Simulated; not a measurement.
SiGe, ordered on the diamond lattice (R-3m) with 4 atoms a cell, relaxed with r2SCAN: 3 runs, each a calculation of independent-particle optics. It is trigonal, R-3m (No. 166); conventional cell a = 3.925 Å, c = 19.232 Å, 21.39 Å³ an atom. Si is surrounded by 3 Si at 2.39 Å and 1 Ge at 2.40 Å; Ge is surrounded by 1 Si at 2.40 Å and 3 Ge at 2.42 Å. The structure was generated, not taken from experiment, and needn't be the ground state; spin polarisation is off.

```yaml
crystal:
  lattice:
    - [1.96272, 1.13318, 6.41060]
    - [-1.96272, 1.13318, 6.41060]
    - [0.00000, -2.26635, 6.41060]
  atoms:
    - { symbol: Si, position: [0.18612, 0.18612, 0.18612] }
    - { symbol: Ge, position: [0.68898, 0.68898, 0.68898] }
    - { symbol: Si, position: [0.81388, 0.81388, 0.81388] }
    - { symbol: Ge, position: [0.31102, 0.31102, 0.31102] }
```

On meshes this coarse, single peaks can be features of the mesh. No local fields, no excitons; the zone sum runs over the cells of the mesh, and ε∞ includes the bands left out of the spectrum. Up to four peaks are listed, those above 15 % of the tallest and inside the complete range; the four can differ from row to row.

```tsv
functional	k mesh	broadening (eV)	scissors (eV)	range (eV)	direct gap on the mesh before scissors (eV)	ε∞ xx	ε∞ yy	ε∞ zz	complete up to (eV)	tallest peaks of mean ε₂ (eV)
PBE	6×6×6	0.1	0.00	0–12	0.51	16.06	16.06	15.98	12.0	2.35 3.75 4.85
r2SCAN	6×6×6	0.1	0.00	0–12	0.82	13.58	13.58	13.67	12.0	2.75 4.10 5.20
```

**Question.** Estimate from these rows what the further settings give.

| functional | k mesh | broadening (eV) | scissors (eV) | range (eV) |
| --- | --- | --- | --- | --- |
| PBE | 6×6×6 | 0.1 | 0.74 (to HSE06) | 0–12 |

**Answer.**
```csv
functional,k mesh,broadening (eV),scissors (eV),range (eV),direct gap on the mesh before scissors (eV),ε∞ xx,ε∞ yy,ε∞ zz,complete up to (eV),tallest peaks of mean ε₂ (eV)
PBE,6×6×6,0.1,0.74 (to HSE06),0–12,0.51,13.22,13.22,13.23,12.0,3.05 4.50 5.60
```

Spin-orbit coupling is left out.

Run times: 3 timed runs behind this (inputs of 4 atoms) needed 23 to 36 s of wall time each, on 4 threads of Arm Neoverse V2. Launch command: `dft run input.yaml --threads 4 --pin off --max-ram 3686MiB --backend cpu --events-out ev --progress --plain --runs-dir out`. The hosts were shared with other jobs. The program was a development build.
